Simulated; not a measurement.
The calculation used DFT PBE, scalar-relativistic, plane waves, PAW. Settings: cutoff 420 eV, Γ-centred meshes spaced at most about 0.3 Å⁻¹, and about 0.25 Å⁻¹ or finer for metals (2π included), Gaussian smearing. Spin is collinear in cells that carry moments; the others ran without spin or lost their moments.

All energies are static (0 K, no zero-point motion).

Question: Which of these relaxed structures of TiInS3 is the lowest in energy?
A.
(no moments)
Space group P4/mmm (No. 123). a = 3.393 Å, b = 3.393 Å, c = 10.008 Å, α = 90.00°, β = 90.00°, γ = 90.00°
```
atom  site  symmetry       x       y       z
  Ti    1d     4/mmm  0.5000  0.5000  0.5000
  In    1a     4/mmm  0.0000  0.0000  0.0000
   S    2g       4mm  0.0000  0.0000  0.2767
   S    1b     4/mmm  0.0000  0.0000  0.5000
```

B.
(parallel moments up to 0.8 μB)
Space group P4mm (No. 99). a = 4.375 Å, b = 4.375 Å, c = 6.350 Å, α = 90.00°, β = 90.00°, γ = 90.00°
```csv
atom,site,symmetry,x,y,z
Ti,1a,4mm,0.0000,0.0000,0.1697
In,1b,4mm,0.5000,0.5000,0.5788
S,1b,4mm,0.5000,0.5000,0.9567
S,2c,2mm.,0.5000,0.0000,0.3596
```

C.
(parallel moments up to 1.8 μB, with smaller opposite ones on S)
Space group Pm-3m (No. 221). a = 4.949 Å, b = 4.949 Å, c = 4.949 Å, α = 90.00°, β = 90.00°, γ = 90.00°
```
atom  site  symmetry       x       y       z
  Ti    1a      m-3m  0.0000  0.0000  0.0000
  In    1b      m-3m  0.5000  0.5000  0.5000
   S    3c    4/mm.m  0.0000  0.5000  0.5000
```

Answer: B. The next of these, A, lies 0.53 eV/atom higher. Forms: B P4mm; A P4/mmm; C cubic perovskite type, Pm-3m. Counting S atoms around In and Ti (those within 1.25 times the shortest such distance or 1.15 times the sum of covalent radii, 1.27 where that leaves under three; the shortest distance is added where it exceeds 1.18 times the sum of covalent radii): B has Ti 4, In 5; A has Ti 4, In 2; C has Ti 12 from 3.5 Å, In 6. A holds S–S units of three or more atoms (shortest 2.24 Å) (bonds between like non-metal atoms; other contacts aren't counted). All come from invented guesses. The lowest form computed isn't among them: it has the cubic perovskite type, space group Pm-3m (No. 221), 21.8 Å³/atom and lies 165 meV/atom below the best shown.

Weakly bound directions are ill-defined at this level, which has no dispersion term (P4mm), and this can change margins and order among such cells. In P4/mmm an odd number of electrons in the primitive cell allows no gap without spin; a larger cell or a magnetic state could open one. The magnetic state reached may not be the lowest. Cells relaxed within their symmetry can be saddle points. Some candidate types were left out of the draw beforehand, so a known form may be missing.
